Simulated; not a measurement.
This Hf₄N₂O structure is the end of a relaxation. The cell was found from a proposed guess, not taken from experiment.

Method: DFT PBE, scalar-relativistic, plane waves, PAW. Cutoff 420 eV, Γ-centred mesh, Gaussian smearing, no spin polarisation.

```
Hf N O
1.0
     1.62049    0.93559   10.44559
    -1.62049    0.93559   10.44559
     0.00000   -1.87118   10.44559
Hf N O
4 2 1
Direct
  0.12479 0.12479 0.12479
  0.37976 0.37976 0.37976
  0.87521 0.87521 0.87521
  0.62024 0.62024 0.62024
  0.74915 0.74915 0.74915
  0.25085 0.25085 0.25085
  0.00000 0.00000 0.00000
```

Energies over the elements count from the elements' standard structures at the same level (N₂, O₂ as molecules), with no fitted energy shifts.

Question: What space group does it have?

Answer: R-3m (No. 166). Conventional cell: a = 3.241 Å, c = 31.337 Å. Hf on its first site is surrounded by 3 N at 2.29 Å and 12 Hf at 3.09–3.24 Å; around Hf on its second site lie 3 N at 2.19 Å, 3 O at 2.37 Å and 9 Hf at 3.09–3.24 Å; around N lie 6 Hf at 2.19–2.29 Å; around O lie 6 Hf at 2.37 Å.

Question: What is its formation energy per atom?

Answer: −1.58 eV/atom.

Question: Is it a metal?

Answer: Yes, bands cross the Fermi level on the 12×12×12 mesh.

The last run used a 12×12×12 mesh for its 7-atom cell and Gaussian smearing of 0.10 eV. Spin–orbit coupling, which can matter for Hf, is left out. A structure relaxed within its symmetry needn't be a true minimum. Another cell of the same search, in P-3m1, lies 40 meV/atom lower, so this cell isn't the stable form at this level.

Run times: 3 of the runs behind this (PBE cell relaxation; inputs of 7 atoms) took 2.3 to 9.7 min of wall time each, on one thread of Arm Neoverse V1. Launch command: `dft run input.yaml --threads 1 --pin off --max-ram 2560MiB --backend cpu --events-out ev --progress --plain --runs-dir out`. The hosts were shared, so the times are rough. The program was a development build.
